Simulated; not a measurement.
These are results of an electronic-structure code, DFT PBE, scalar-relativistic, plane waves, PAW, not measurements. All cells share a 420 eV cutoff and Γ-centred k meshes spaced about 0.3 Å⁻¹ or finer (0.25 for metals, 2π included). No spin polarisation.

All energies are static (0 K, no zero-point motion).

Compare these two cells of Mg2BeS5, each relaxed at this level.

A. Space group P3m1 (No. 156), trigonal, a = 3.817 Å, c = 12.484 Å. Mg on its first site has 3 S at 2.48 Å, 1 Be at 2.75 Å and 3 S at 2.87 Å; around Mg on its second site lie 6 S at 2.52–2.57 Å; around Be lie 1 S at 1.90 Å, 3 S at 2.39 Å and 1 Mg at 2.75 Å; S on its first site is surrounded by 1 S at 2.03 Å and 3 Mg at 2.52 Å; S on its second site has 1 Be at 1.90 Å and 1 S at 2.03 Å; 3 more sites not described.

B. Space group Cmcm (No. 63), orthorhombic, a = 4.876 Å, b = 14.962 Å, c = 11.725 Å. Mg is surrounded by 5 S at 2.39–2.64 Å; Be has 2 S at 2.06 Å and 2 S at 2.62 Å; S on a site of symmetry m has 1 S at 1.94 Å and 1 Mg at 2.64 Å; S on a second site of symmetry m is surrounded by 1 Be at 2.06 Å and 3 Mg at 2.48–2.54 Å; S on a site of symmetry m2m has 2 Mg at 2.39 Å and 2 Be at 2.62 Å.

Task: Which form is favoured at zero pressure, and by what margin per atom?

Result: B is lower, by 24 meV/atom. A has space group P3m1 (No. 156), 19.7 Å³/atom and no gap on its mesh; B has space group Cmcm (No. 63), 26.7 Å³/atom and no gap. Counting S atoms around Be and Mg (those within 1.25 times the shortest such distance or 1.15 times the sum of covalent radii; a plus sign parts nearer from farther groups; a slash parts the counts of unlike sites), A has Mg 3+3/6, Be 1 and B has Mg 5, Be 2. A and B both hold S–S pairs. Both come from trial cells of a structure search, whose lowest cell (P1, 18.6 Å³/atom) lies 145 meV/atom below the lower of the two.

For metals, differences of a few meV/atom aren't resolved. Weakly bound directions are ill-defined at this level, which has no dispersion term (Cmcm), and this can change margins and order among such cells. The zero gap of P3m1 may come from the functional, which often closes small gaps, or the cell may be a true semimetal. Cells relaxed within their symmetry can be saddle points. Some structure types and database cells were kept out of the candidates from the start, so a known form may be missing.

Time and hardware: 3 of the runs behind this (PBE cell relaxation; inputs of 8 to 16 atoms) took 1.7 to 4.9 min of wall time each, on one thread of Intel Xeon 6975P-C (Granite Rapids). Launch command: `dft run input.yaml --threads 1 --pin off --max-ram 2560MiB --backend cpu --events-out ev --progress --plain --runs-dir out`. The hosts were shared, so the times are rough. The program was a development build.
